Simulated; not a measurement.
SnI₂ as a 2H monolayer at its r2SCAN geometry, run at 4 levels of theory. Values at 0 K without nuclear motion; spin polarisation is off, and the phase may be a hypothetical one.

The LDA input:
```yaml
crystal:
  lattice:
    - [4.3750185509, 0.0, 0.0]
    - [-2.1875092755, 3.7888772071, 0.0]
    - [0.0, 0.0, 31.0098311968]
  atoms:
    - { symbol: Sn, position: [0.3333333333, 0.6666666667, 0.2902305383] }
    - { symbol: I, position: [0.6666666667, 0.3333333333, 0.3552360332] }
    - { symbol: I, position: [0.6666666667, 0.3333333333, 0.2252250434] }
  periodic: [true, true, false]
kpoints:
  mp_grid: { grid: [6, 6, 1] }
  band_path:
    path:
      - [0.0, 0.0, 0.0]
      - [0.5, 0.0, 0.0]
      - [0.3333333333, 0.3333333333, 0.0]
      - [0.1, 0.1, 0.0]
    npoints: 1
hamiltonian:
  xc: lda
scf:
  occupations: { method: fixed }
  n_extra_bands: 4
output:
  forces: true
  stress: true
  eigenvalues: true
```

Main results, then, where recorded, the levels near the gap in eV from the Fermi energy (columns number the bands from 0), one row a point of the path (Γ, M, K, K–Γ (0.70)):
```
Crystal: 3 atoms, lattice volume = 514.032 Å³
Symmetry: 12 space group operations
Space group: P-6m2 (ITA 187)
```
```
Basis set: ecut = 420 eV, 10129 PW (Γ)
k-points: 7 of 36 (time reversal used)
SCF converged after 7 iterations
Free energy (F): -20592.221117 eV
Fermi energy:    -6.328512 eV
--- Forces (eV/Å), atoms counted from 1 ---
  atom   1  Sn      0.00000      0.00000      0.00000
  atom   2  I       0.00000      0.00000    -0.32785
  atom   3  I       0.00000      0.00000      0.32785
--- 2D stress c σ (N/m, compression-positive) ---
       -1.458378       0.000000       0.000000
        0.000000      -1.458378       0.000000
        0.000000       0.000000       0.000000
  P = ½ c Tr σ = -1.4584 N/m
```
```tsv
band_21	band_22	band_23	band_24	band_25	band_26
-0.448	-0.447	-0.447	2.605	3.019	3.019
-0.892	-0.806	-0.789	2.203	3.140	3.378
-1.814	-0.719	-0.335	2.065	3.875	3.915
-1.044	-0.604	0.048	2.689	3.123	3.292
```

With LDA the valence top lies at K–Γ (0.70 of the way from K) and the conduction bottom at K, 2.02 eV higher; the smallest vertical gap, at K, is 2.40 eV.

r2SCAN. Against the first input these blocks differ (the band path and keys that only write files left aside):
```yaml
hamiltonian:
  xc: r2scan
```

```
Basis set: ecut = 500 eV, 12911 PW (Γ)
k-points: 7 of 36 (time reversal used)
SCF converged after 7 iterations
Free energy (F): -21095.961960 eV
Fermi energy:    -6.288940 eV
--- Forces (eV/Å), atoms counted from 1 ---
  atom   1  Sn      0.00000      0.00000      0.00000
  atom   2  I       0.00000      0.00000      0.00154
  atom   3  I       0.00000      0.00000    -0.00154
--- 2D stress c σ (N/m, compression-positive) ---
        0.000565       0.000000       0.000000
        0.000000       0.000565       0.000000
        0.000000       0.000000       0.000000
  P = ½ c Tr σ = 0.0006 N/m
```
```tsv
band_21	band_22	band_23	band_24	band_25	band_26
-0.626	-0.626	-0.402	3.121	3.257	3.257
-1.075	-0.987	-0.792	2.481	3.486	3.629
-1.988	-0.900	-0.340	2.279	4.235	4.263
-1.206	-0.783	0.041	2.975	3.368	3.724
```

With r2SCAN the valence top lies at K–Γ (0.70 of the way from K) and the conduction bottom at K, 2.24 eV higher; the smallest vertical gap, at K, is 2.62 eV. The mean stress is close to zero (0.00 N/m).

Question: Another run on the same cell gave
```
Basis set: ecut = 420 eV, 10129 PW (Γ)
k-points: 7 of 36 (time reversal used)
hybrid outer 1: dexx = +8.098e-3 eV, tail = 5.90e-5 eV
hybrid outer 2: dexx = +6.584e-7 eV, tail = 1.76e-8 eV, Δε = 2.89e-3 eV, ΔF = 4.41e-3 eV/Å
hybrid SCF converged: 2 outer / 12 inner (+3 warm-up)
Free energy (F): -21064.719456 eV
Fermi energy:    -6.577183 eV
--- Forces (eV/Å), atoms counted from 1 ---
  atom   1  Sn      0.00000      0.00000      0.00000
  atom   2  I       0.00000      0.00000    -0.06574
  atom   3  I       0.00000      0.00000      0.06574
--- 2D stress c σ (N/m, compression-positive) ---
        0.030661       0.000000       0.000000
        0.000000       0.030661       0.000000
        0.000000       0.000000       0.000000
  P = ½ c Tr σ = 0.0307 N/m
```
```tsv
band_21	band_22	band_23	band_24	band_25	band_26
-0.671	-0.671	-0.426	3.424	3.740	3.740
-1.153	-1.053	-0.842	2.864	3.882	4.112
-2.127	-0.961	-0.363	2.686	4.698	4.718
-1.283	-0.839	0.042	3.406	3.848	4.095
```
Which level of theory gave it?

Answer: It is HSE06, judged by the exchange loop and the size of the gap (a near hybrid could fit too), on 6×6×1; the blocks that differ from the first input, but for the band path:
```yaml
hamiltonian:
  xc: hse06
```
The HSE06 gap is indirect, 2.64 eV (K–Γ (0.70 of the way from K) to K), below the direct gap of 3.05 eV at K. The mean stress, 0.0 N/m, is small, and the program warns that its thresholds are loose for a hybrid's stress.

Question: Another run on the same cell gave
```
Basis set: ecut = 420 eV, 10129 PW (Γ)
k-points: 7 of 36 (time reversal used)
hybrid outer 1: dexx = +1.297e-2 eV, tail = 6.81e-5 eV
hybrid outer 2: dexx = +9.764e-7 eV, tail = 2.71e-8 eV, Δε = 2.83e-3 eV, ΔF = 1.40e-2 eV/Å
hybrid outer 3: dexx = +6.182e-10 eV, tail = 4.39e-10 eV, Δε = 3.05e-5 eV, ΔF = 3.70e-4 eV/Å
hybrid SCF converged: 3 outer / 15 inner (+3 warm-up)
Free energy (F): -21062.177363 eV
Fermi energy:    -6.915755 eV
--- Forces (eV/Å), atoms counted from 1 ---
  atom   1  Sn      0.00000      0.00000      0.00000
  atom   2  I       0.00000      0.00000    -0.06422
  atom   3  I       0.00000      0.00000      0.06422
--- 2D stress c σ (N/m, compression-positive) ---
        0.023895       0.000000       0.000000
        0.000000       0.023895       0.000000
        0.000000       0.000000       0.000000
  P = ½ c Tr σ = 0.0239 N/m
```
```tsv
band_21	band_22	band_23	band_24	band_25	band_26
-0.690	-0.690	-0.436	4.073	4.406	4.406
-1.179	-1.085	-0.874	3.524	4.548	4.796
-2.178	-0.991	-0.381	3.350	5.384	5.407
-1.321	-0.861	0.044	4.063	4.520	4.764
```
Which level of theory gave it?

Answer: It is PBE0, judged by the exchange loop and the size of the gap (a near hybrid could fit too), on 6×6×1; the blocks that differ from the first input, but for the band path:
```yaml
hamiltonian:
  xc: pbe0
```
The PBE0 gap is indirect, 3.31 eV (K–Γ (0.70 of the way from K) to K), below the direct gap of 3.73 eV at K. The mean stress, 0.0 N/m, is small, and the program warns that its thresholds are loose for a hybrid's stress.

Totals of different functionals can't be compared.

No spin-orbit coupling is included; it can move band edges with weight on the heavy atoms by tenths of an eV.

The meshes of the hybrids are coarse, so their gaps aren't converged to the digits shown.
